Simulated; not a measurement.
Suppose BaO takes space group P6_3/mmc (No. 194), with Ba on 4f and 2b; O on 4f and 2a. A trial structure of BaO was built thus: 6-connected net, two elements alternating.

Method: DFT PBE, scalar-relativistic, plane waves, PAW. Cutoff 420 eV, Γ-centred mesh, Gaussian smearing, no spin polarisation.

The zero of energy is the elements' standard structures at the same level (O₂ as a molecule); no fitted shifts are applied.

Question: Predict the relaxed structure.

Answer:

Space group P6_3/mmc (No. 194). a = 3.895 Å, b = 3.895 Å, c = 19.570 Å, α = 90.00°, β = 90.00°, γ = 120.00°
| atom | site | symmetry | x | y | z |
| --- | --- | --- | --- | --- | --- |
| Ba | 4f | 3m. | 0.6667 | 0.3333 | 0.9170 |
| Ba | 2b | -6m2 | 0.0000 | 0.0000 | 0.2500 |
| O | 4f | 3m. | 0.6667 | 0.3333 | 0.3345 |
| O | 2a | -3m. | 0.0000 | 0.0000 | 0.0000 |

Around Ba on a site of symmetry 3m lie 6 O at 2.77 Å; Ba on a site of symmetry -6m2 is surrounded by 6 O at 2.79 Å; O on a site of symmetry 3m is surrounded by 6 Ba at 2.77–2.79 Å; around O on a site of symmetry -3m lie 6 Ba at 2.77 Å. Another local minimum with the same sites may exist.

Question: And its energy and gap?

Answer: The energy over the elements is −2.509 eV/atom and the gap on the 12×12×2 mesh of the 12-atom cell is 2.41 eV. Whether it is stable depends on the other phases of the system, which aren't compared here.

The last run used Gaussian smearing of 0.02 eV. Kohn–Sham gaps at this level usually fall short of measured ones. A later test with randomly moved atoms came back to the same energy, though modes that don't fit the test's cell weren't probed.

Wall times with 12 atoms in the input, where recorded: PBE single point, 5.1 s; PBE cell relaxation (2 runs), 37 s to 1.7 min each. They ran on one thread of Intel Xeon Platinum 8488C (Sapphire Rapids). Launch command: `dft run input.yaml --threads 1 --pin off --max-ram 2560MiB --backend cpu --events-out ev --progress --plain --runs-dir out`. Each time covers all that its run computed. The hosts were shared, so the times are rough. The program was a development build.
